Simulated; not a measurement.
Calculated with an electronic-structure code: Mn$_{3}$AlN, settings compared

The command:

```bash
dft run input.yaml --threads 1 --pin off --max-ram 2560MiB --backend cpu --events-out ev --progress --plain --runs-dir out
```

input.yaml:

```yaml
crystal:
  lattice:
    - [3.968884, 0.0, 0.0]
    - [0.0, 3.968884, 0.0]
    - [0.0, 0.0, 3.968884]
  atoms:
    - { symbol: Al, position: [0.0, 0.0, 0.0] }
    - { symbol: Mn, position: [0.0, 0.5, 0.5] }
    - { symbol: Mn, position: [0.5, 0.0, 0.5] }
    - { symbol: Mn, position: [0.5, 0.5, 0.0] }
    - { symbol: "N", position: [0.5, 0.5, 0.5] }
  symmetry: { tolerance: 0.0003 }
kpoints:
  mp_grid: { grid: [5, 5, 5], shift: [0, 0, 0] }
magnetization:
  spin_polarized: false
scf:
  occupations: { method: fermi_dirac }
hamiltonian:
  pseudopotentials: { kind: paw }
  xc: pbe
basis:
  ecutwfc: 420
output:
  forces: true
  stress: true
  eigenvalues: true
```

Origin of the cell: a known structure type with other elements, at an estimated volume, so it need not be a known compound.

The smearing width isn't typed, so it takes its default of 0.1 eV.

Output of this run (shortened):

```
SCF iter   1: F=—  HF=-12618.642588 eV  Δρ=6.14e-3  dr2=5.81e-3
SCF iter   2: F=—  HF=-12618.641770 eV  Δρ=2.18e-3  dr2=4.99e-4
SCF iter   3: F=—  HF=-12618.642038 eV  Δρ=9.00e-4  dr2=1.10e-4
SCF iter   4: F=—  HF=-12618.642090 eV  Δρ=1.96e-4  dr2=1.39e-5
SCF iter   5: F=—  HF=-12618.642387 eV  Δρ=5.87e-5  dr2=1.79e-6
SCF iter   6: F=—  HF=-12618.642387 eV  Δρ=1.39e-5  dr2=1.28e-7
SCF iter   7: F=-12618.642387 eV  HF=-12618.642387 eV  Δρ=3.45e-6  dr2=4.42e-9
SCF 1 converged in 7 iterations: F = -12618.642387 eV  dr2 = 4.42e-9
SCF converged after 7 iterations
Free energy (F): -12618.642387 eV
Harris-Foulkes:  -12618.642387 eV  (|F-HF|=2.26e-9)
Internal energy: -12618.334188 eV  (E = F + TS)
E sigma→0 (E₀):  -12618.488287 eV
Entropy (-TS):   -0.308199 eV (-61.640 meV/atom)
Fermi energy:    13.375405 eV
--- Per-component energies (eV) ---
  E_band       = -736.091638
  E_kinetic    = 1066.741227
  E_local      = -6970.048990  (includes V_loc(G=0)·N_el)
  E_nonlocal   = 774.687420
  E_hartree    = 2924.058371
  E_xc         = -438.993157
  E_vxc        = -539.623350  (∫ρ·V_xc dr)
  E_paw        = -4491.658332  (= ΣΔE_a)
  E_vpaw       = -915.964362  (= ΣTr[D̂ρ^β])
  E_aug_tail   = 0.000063  (compensation charges beyond the density's cutoff)
  E_ewald      = -5483.120790
  E_smearing   = -0.308199  (= −TS)
  Σ components = -12618.642387   (vs F -12618.642387, Δ=0.00e0)
--- Forces (eV/Å), atoms counted from 1 ---
  atom   1  Al    -0.000000     0.000000    -0.000000
  atom   2  Mn     0.000000     0.000000     0.000000
  atom   3  Mn     0.000000    -0.000000     0.000000
  atom   4  Mn    -0.000000     0.000000     0.000000
  atom   5  N      0.000000    -0.000000    -0.000000
  max |Σ_I F_I| component: 0.0 eV/Å
--- Stress (GPa, compression-positive) ---
      -28.681381       0.000000       0.000000
       -0.000000     -28.681381       0.000000
        0.000000       0.000000     -28.681381
  P = ⅓ Tr σ = -28.6814 GPa (-286.814 kbar)
```

The same input was run again with these changes:

1. `hamiltonian.dispersion` default → d4; `scf.algorithm` default → density_mixing
2. `scf.occupations.method` fermi_dirac → methfessel_paxton; `scf.occupations.width` default → 0.2; `kpoints.mp_grid.grid` [5, 5, 5] → [8, 8, 8]
3. `basis.ecutrho_ratio` default → 2; `scf.max_iter` default → 60

| run | end | SCF iterations | P (GPa) | max force component (eV/Å) | gap on mesh (eV) | moment (μB) | ΔE(σ→0) (meV/atom) |
| --- | --- | --- | --- | --- | --- | --- | --- |
| base | converged | 7 | -28.68 | 0.000 | – | – | 0 |
| 1 | converged | 7 | -32.63 | 0.000 | – | – | – |
| 2 | converged | 7 | -29.09 | 0.000 | – | – | 3.23 |
| 3 | converged | 7 | -28.63 | 0.000 | – | – | -0.34 |

Energies are compared only where functional, datasets, charge and starting cell are the same.

Not properties of the system: run 2 (too coarse or loose: `scf.occupations.width` = 0.2).

Caveats of the base run: no spin polarisation, so a magnetic state may lie lower; the given cell is far from equilibrium, with atoms too close or a volume far off; the k mesh is coarse if the cell is a metal.

Run 2: wide smearing.
Run 3: the cutoff lies below the datasets' advice.

The base run ran for 1.6 s of wall time on 1 CPU thread(s) of a shared host, from the program's own first density.
